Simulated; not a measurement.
Computed with DFT PBE, scalar-relativistic, plane waves, PAW. All cells share a 420 eV cutoff and Γ-centred k meshes spaced about 0.3 Å⁻¹ or finer (0.25 for metals, 2π included). Collinear spin where magnetic atoms keep a moment.

Structures of Mg₂Ti₂O₃, relaxed with PBE:

A. (no moments) Space group R-3m (No. 166), trigonal, a = 2.943 Å, c = 30.089 Å. Around Mg lie 6 O at 2.09–2.10 Å, 9 Mg at 2.94–3.00 Å and 3 Ti at 3.14 Å; around Ti lie 3 O at 2.22 Å, 9 Ti at 2.84–2.94 Å and 3 Mg at 3.14 Å; O on a site of symmetry 3m is surrounded by 3 Mg at 2.09 Å and 3 Ti at 2.22 Å; O on a site of symmetry -3m has 6 Mg at 2.10 Å.

B. (no moments) Space group P-3m1 (No. 164), trigonal, a = 2.953 Å, c = 10.154 Å. Mg is surrounded by 6 O at 2.14–2.15 Å, 9 Mg at 2.95–3.12 Å and 3 Ti at 3.17 Å; Ti is surrounded by 3 O at 2.20 Å, 3 Ti at 2.77 Å, 6 Ti at 2.95 Å and 3 Mg at 3.17 Å; around O on a site of symmetry 3m lie 3 Mg at 2.14 Å and 3 Ti at 2.20 Å; O on a site of symmetry -3m has 6 Mg at 2.15 Å.

C. (no moments) Space group P4/mmm (No. 123), tetragonal, a = 4.256 Å, c = 4.273 Å. Mg on its first site is surrounded by 6 O at 2.13–2.14 Å, 4 Mg at 3.01 Å and 8 Ti at 3.02 Å; around Mg on its second site lie 4 O at 2.13 Å, 4 Mg at 3.01 Å and 8 Ti at 3.02 Å; Ti is surrounded by 4 O at 2.13–2.14 Å, 4 Ti at 3.01 Å and 8 Mg at 3.02 Å; around O on a site of symmetry mmm lie 4 Mg at 2.13 Å and 2 Ti at 2.14 Å; 1 more site not described.

With PBE the energies per atom relative to A are: B +87 meV, C +240 meV.

Task: Does r2SCAN, as single points on these cells at 500 eV, keep the order?

Result: The order stays A < B < C.

```tsv
cell	group	coarse PBE screen (meV/atom, to 10)	PBE, fine mesh (meV/atom)	r2SCAN at the PBE cell (meV/atom)	r2SCAN pressure (GPa)	gap PBE (eV)	gap r2SCAN (eV)
A	R-3m	0	0	0	-4.3	0.00	0.00
B	P-3m1	90	87	94	-4.2	0.00	0.00
C	P4/mmm	240	240	278	-3.7	0.00	0.00
```

Energies count from A, gaps are read on the mesh, and pressure is positive in compression.

Trial moments fell under 0.15 μB along the way in R-3m, P-3m1 and P4/mmm; another start might hold them. With atoms moved at random, A and B came back. C had no clear such test and can be a saddle point.

Wall times, where recorded: r2SCAN single point (3 runs, 7 atoms), 12 to 32 s each on one thread; PBE cell relaxation (6 runs, 7 atoms), 21 to 74 s each on one thread; PBE phonon run, 15 min on 3 threads. They ran on Intel Xeon 6975P-C (Granite Rapids). Launch command of the longest: `dft run input.yaml --threads 3 --pin off --max-ram 7680MiB --backend cpu --events-out ev --progress --plain --runs-dir out`. Each time covers all that its run computed. The hosts were shared with other jobs. The program was a development build.
